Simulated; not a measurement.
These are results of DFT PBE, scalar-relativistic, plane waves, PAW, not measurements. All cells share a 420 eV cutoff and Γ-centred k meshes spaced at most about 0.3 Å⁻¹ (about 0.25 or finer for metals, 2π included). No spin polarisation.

Each guess is relaxed in cell and atoms at zero pressure, on a coarse mesh first where it starts far from rest and then on a converged one. The steps can't lower the symmetry of the start, but it can rise. Energies are static (0 K, no zero-point motion).

Two unrelaxed guesses for AlAs3:

A.

```cif
data_structure
_symmetry_space_group_name_H-M 'Pm-3m'
_symmetry_Int_Tables_number 221
_cell_length_a 4.5259
_cell_length_b 4.5259
_cell_length_c 4.5259
_cell_angle_alpha 90.000
_cell_angle_beta 90.000
_cell_angle_gamma 90.000
_cell_volume 92.71
loop_
_atom_site_label
_atom_site_type_symbol
_atom_site_symmetry_multiplicity
_atom_site_Wyckoff_symbol
_atom_site_fract_x
_atom_site_fract_y
_atom_site_fract_z
_atom_site_occupancy
Al1 Al 1 b 0.50000 0.50000 0.50000 1
As1 As 3 c 0.00000 0.50000 0.50000 1
```

B.

```cif
data_structure
_symmetry_space_group_name_H-M 'I4/mmm'
_symmetry_Int_Tables_number 139
_cell_length_a 4.5074
_cell_length_b 4.5074
_cell_length_c 8.6413
_cell_angle_alpha 90.000
_cell_angle_beta 90.000
_cell_angle_gamma 90.000
_cell_volume 175.56
loop_
_atom_site_label
_atom_site_type_symbol
_atom_site_symmetry_multiplicity
_atom_site_Wyckoff_symbol
_atom_site_fract_x
_atom_site_fract_y
_atom_site_fract_z
_atom_site_occupancy
Al1 Al 2 a 0.00000 0.00000 0.00000 1
As1 As 4 d 0.00000 0.50000 0.25000 1
As2 As 2 b 0.50000 0.50000 0.00000 1
```

Problem. Do they relax into the same structure? If not, which is lower?

Solution. No. B ends lower, by 0.41 eV/atom. A: Pm-3m at 23.2 Å³/atom → Pm-3m (ReO3 type) at 29.1 Å³/atom; B: I4/mmm at 21.9 Å³/atom → Fm-3m (BiF3 (D0_3) type) at 18.6 Å³/atom. Counting As atoms around Al (those within 1.25 times the shortest such distance or 1.15 times the sum of covalent radii, 1.27 where that leaves under three; a plus sign parts nearer from farther groups; the shortest distance is added where it exceeds 1.18 times the sum of covalent radii), the end of A has Al 6 and the end of B has Al 8+6 from 2.9 Å. End of A. Conventional cell: a = 4.884 Å. Around Al lie 6 As at 2.44 Å; As is surrounded by 2 Al at 2.44 Å. End of B. Conventional cell: a = 6.671 Å. Al is surrounded by 8 As at 2.89 Å and 6 As at 3.34 Å; around As on a site of symmetry m-3m lie 8 As at 2.89 Å and 6 Al at 3.34 Å; around As on a site of symmetry -43m lie 4 Al at 2.89 Å, 4 As at 2.89 Å and 6 As at 3.34 Å.

Ends held by symmetry can be saddle points. Neither end is the lowest form computed: that has space group Aem2 (No. 39) and lies 0.39 eV/atom below the better end. Even the lowest of the cells shown lies +0.31 eV/atom against the elements. Some types were kept out of the candidates beforehand, so the set may lack a known form.
